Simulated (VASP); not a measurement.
# BaCu in VASP: the effect of functional

The system is BaCu.

```
Ba Cu
1.0
     0.00000    2.98757    2.98757
     2.98757    0.00000    2.98757
     2.98757    2.98757    0.00000
Ba Cu
1 1
Direct
  0.00000 0.00000 0.00000
  0.50000 0.50000 0.50000
```

The cell was built by a generator and needn't be a form met in nature.

Alike in all runs:

| Quantity | Value |
| --- | --- |
| Program | VASP 6.6.1 |
| Task | band structure |
| Cutoff | 520 eV |
| k mesh | 8 × 8 × 8 |
| Occupations | fermi-dirac, width 0.05 eV |
| Spin | no spin polarisation |

```tsv
functional	potentials or basis	pressure (GPa)
LDA	VASP PAW LDA potentials, release 64 (Ba_sv, Cu)	?
PBE	VASP PAW PBE potentials, release 64 (Ba_sv, Cu)	11.9
PBEsol	VASP PAW PBE potentials, release 64 (Ba_sv, Cu)	9.0
RPBE	VASP PAW PBE potentials, release 64 (Ba_sv, Cu)	13.7
revPBE	VASP PAW PBE potentials, release 64 (Ba_sv, Cu)	13.3
BLYP	VASP PAW PBE potentials, release 64 (Ba_sv, Cu)	15.2
AM05	VASP PAW PBE potentials, release 64 (Ba_sv, Cu)	9.5
PW91	VASP PAW PBE potentials, release 64 (Ba_sv, Cu)	11.8
r2SCAN	VASP PAW PBE potentials, release 64 (Ba_sv, Cu)	11.7
SCAN	VASP PAW PBE potentials, release 64 (Ba_sv, Cu)	11.2
TPSS	VASP PAW PBE potentials, release 64 (Ba_sv, Cu)	10.7
```

Question: What does the run with functional LDA give?

Answer: Pressure 7.2 GPa.

Caveats: the PAW data sets were made with another functional, which shifts forces and pressure a little (some runs).

Timing: 11 timed runs behind this (inputs of 2 atoms) took 75 s to 3.6 min of wall time each (median 90 s), on one MPI rank of Intel Xeon Platinum 8488C (Sapphire Rapids). For example: LDA band structure, 75 s; RPBE band structure, 79 s; PBEsol band structure, 81 s; PW91 band structure, 98 s; r2SCAN band structure, 3 min; TPSS band structure, 3.6 min. The times give a sense of scale, and aren't a controlled comparison. The hosts were shared with other jobs, which can slow a run.
